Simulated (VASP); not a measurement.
Input of a VASP 6.6.1 run:

The input INCAR:

```
SYSTEM = MgSe
  PREC = Accurate
  ENCUT = 520
  EDIFF = 1E-7
  ISMEAR = 0
  SIGMA = 0.01
  LREAL = .False.
  LASPH = .True.
  NELM = 100
  ALGO = Normal
  ISIF = 2
  LWAVE = .False.
  LCHARG = .False.
  LDIPOL = .True.
  IDIPOL = 3
  DIPOL = 0.5 0.5 0.333
  GGA = PE
  NBANDS = 11
```

File KPOINTS:

```
regular mesh
0
Gamma
  6 6 1
  0 0 0
```

The input POSCAR:

```
MgSe
1.0
    4.2811155441      0.0000000000      0.0000000000
   -2.1405577721      3.7075548177      0.0000000000
    0.0000000000      0.0000000000     24.6000000000
Mg Se
1 1
Direct
    0.3333333333      0.6666666667      0.3333333333
    0.6666666667      0.3333333333      0.3333333333
```

Potentials or basis: VASP PAW PBE potentials, release 64 (Mg, Se).

Command:

```console
$ cat potpaw_PBE.64/Mg/POTCAR potpaw_PBE.64/Se/POTCAR > POTCAR
$ mpirun -np 1 vasp_std > vasp.out
```

Problem. Predict the band gap on the k mesh.

Solution. 2.80 eV, indirect (least direct gap 3.29 eV).

Timing: the PBE single point behind this (2 atoms in its input) took 54 s of wall time on one MPI rank of Intel Xeon Platinum 8259CL (Skylake/Cascade Lake). The host was shared with other jobs, which can slow a run.
